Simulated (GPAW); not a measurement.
Crystal: CuO.

```xyz
4
Lattice="3.1795 0.0000 0.0000 -1.5898 2.7536 0.0000 0.0000 0.0000 4.4315" Properties=species:S:1:pos:R:3 pbc="T T T"
Cu    0.0000    0.0000    0.0000
Cu    0.0000    0.0000    2.2157
O     0.0000    1.8357    1.1079
O     1.5898    0.9179    3.3236
```

Measurements of this composition are mostly on another form, of space group No. 15.

Program: GPAW 26.7.0. Alike in all runs: task single point; no spin polarisation; cell as given; k mesh 8 × 8 × 5; cutoff (eV) 800; smearing fermi-dirac 0.05 eV.

Q: Order these runs on this cell by their pressure, lowest first.
A. level LDA; potentials or basis the program's PAW data sets (release 1.2.1) made for this functional, pw
B. level PBEsol; potentials or basis PAW data sets generated in the run's folder for this functional, pw
C. level BLYP; potentials or basis PAW data sets generated in the run's folder for this functional, pw; eigensolver davidson

A: A (-8.9 GPa), B (-0.9 GPa), C (13.8 GPa).

Caveats: with this Cu data set, volumes or pressures lay over 1.5 % or 2 GPa off other programs in two to four cells of ten; the run has no spin polarisation.

Runs at the PBE level aren't shown here.

Wall-clock times with 4 atoms in the input: BLYP single point, 50 s; LDA single point, 55 s; PBEsol single point, 61 s. They ran on one thread of Arm Neoverse V2. Each time covers all that its run computed. The hosts were shared with other jobs.
